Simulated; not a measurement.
**Equation of state of palladium, fcc**

The calculation used an electronic-structure code, DFT, revPBE, plane waves (420 eV) with PAW, scalar-relativistic. The PAW files were generated under PBE, with cores re-solved for the functional.

The cell is scaled uniformly from the relaxed one, with fractional coordinates and shape fixed. Energies are extrapolated to zero smearing, pressures are those at the given smearing. Magnetic state: spin not included.

```json
{"V (Å³/atom)": "13.807", "E − E₀ (meV/atom)": "135.4", "P (GPa)": "27.38"}
{"V (Å³/atom)": "14.434", "E − E₀ (meV/atom)": "53.2", "P (GPa)": "15.72"}
{"V (Å³/atom)": "15.062", "E − E₀ (meV/atom)": "11.2", "P (GPa)": "6.75"}
{"V (Å³/atom)": "15.689", "E − E₀ (meV/atom)": "0.1", "P (GPa)": "-0.15"}
{"V (Å³/atom)": "16.317", "E − E₀ (meV/atom)": "12.6", "P (GPa)": "-5.44"}
{"V (Å³/atom)": "16.944", "E − E₀ (meV/atom)": "43.2", "P (GPa)": "-9.48"}
{"V (Å³/atom)": "17.572", "E − E₀ (meV/atom)": "87.6", "P (GPa)": "-12.54"}
```

Task: Fit a third-order Birch-Murnaghan equation.

Result: V₀ = 15.64 Å³/atom, B₀ = 153 GPa, B₀′ = 5.6.

Run times: 7 timed runs behind this (revPBE equation of state) needed 1.6 to 1.8 s of wall time each (median 1.7 s), on 4 threads (processor not recorded). The program was a development build.
